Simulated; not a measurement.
An ordered 4-atom cell of Ag2IBr on the rocksalt lattice (R-3m), relaxed with r2SCAN: 4 runs, each a construction of maximally localised Wannier functions. The symmetry is R-3m (No. 166, trigonal); a = 4.234 Å, c = 20.461 Å in the conventional setting, 26.47 Å³ an atom. Around Br lie 6 Ag at 2.94 Å; around I lie 6 Ag at 3.02 Å; around Ag lie 3 Br at 2.94 Å and 3 I at 3.02 Å. Computed, not measured; no magnetism was allowed, and whether the structure is a known phase isn't checked.

```yaml
crystal:
  lattice:
    - [2.11698, 1.22224, 6.82047]
    - [-2.11698, 1.22224, 6.82047]
    - [0.00000, -2.44447, 6.82047]
  atoms:
    - { symbol: Br, position: [0.00000, 0.00000, 0.00000] }
    - { symbol: I, position: [0.50000, 0.50000, 0.50000] }
    - { symbol: Ag, position: [0.25359, 0.25359, 0.25359] }
    - { symbol: Ag, position: [0.74641, 0.74641, 0.74641] }
```

Windows count from the top of the filled bands; a dash means that no such window was set (without an outer window there is no disentanglement). Rows marked drawn have settings drawn at random (some not listed).

```json
{"functional": "PBE", "SCF mesh": "6×6×6", "trial orbitals": "Ag d, Br p, I p", "functions": "16", "mesh": "4×4×4", "window (eV)": "–", "frozen (eV)": "–", "settings": "chosen", "Ω total (Å²)": "21.08", "Ω invariant (Å²)": "20.39", "largest spread (Å²)": "2.63", "least projectability": "0.84", "interpolation miss of the model's filled bands (eV, to the nearest computed level)": "0.076"}
{"functional": "r2SCAN", "SCF mesh": "6×6×6", "trial orbitals": "Ag d, Br p, I p", "functions": "16", "mesh": "4×4×4", "window (eV)": "–", "frozen (eV)": "–", "settings": "chosen", "Ω total (Å²)": "20.31", "Ω invariant (Å²)": "19.73", "largest spread (Å²)": "2.51", "least projectability": "0.87", "interpolation miss of the model's filled bands (eV, to the nearest computed level)": "0.056"}
{"functional": "HSE06", "SCF mesh": "4×4×4", "trial orbitals": "Ag d, Br p, I p", "functions": "16", "mesh": "4×4×4", "window (eV)": "–", "frozen (eV)": "–", "settings": "chosen", "Ω total (Å²)": "20.00", "Ω invariant (Å²)": "19.48", "largest spread (Å²)": "2.48", "least projectability": "0.88", "interpolation miss of the model's filled bands (eV, to the nearest computed level)": "–"}
{"functional": "PBE", "SCF mesh": "6×6×6", "trial orbitals": "Ag d, Br p, I p", "functions": "16", "mesh": "2×2×2", "window (eV)": "–", "frozen (eV)": "–", "settings": "drawn", "Ω total (Å²)": "17.08", "Ω invariant (Å²)": "16.55", "largest spread (Å²)": "2.12", "least projectability": "0.89", "interpolation miss of the model's filled bands (eV, to the nearest computed level)": "0.495"}
```

Spin-orbit coupling is left out, which matters wherever the heavy atoms make up the band edges.

Time and hardware: 4 timed runs behind this (inputs of 4 atoms) needed 3.2 s to 1.9 min of wall time each, on 4 threads of Arm Neoverse V2. Launch command: `dft run input.yaml --threads 4 --pin off --max-ram 3686MiB --backend cpu --events-out ev --progress --plain --runs-dir out`. The hosts were shared with other jobs. The program was a development build.
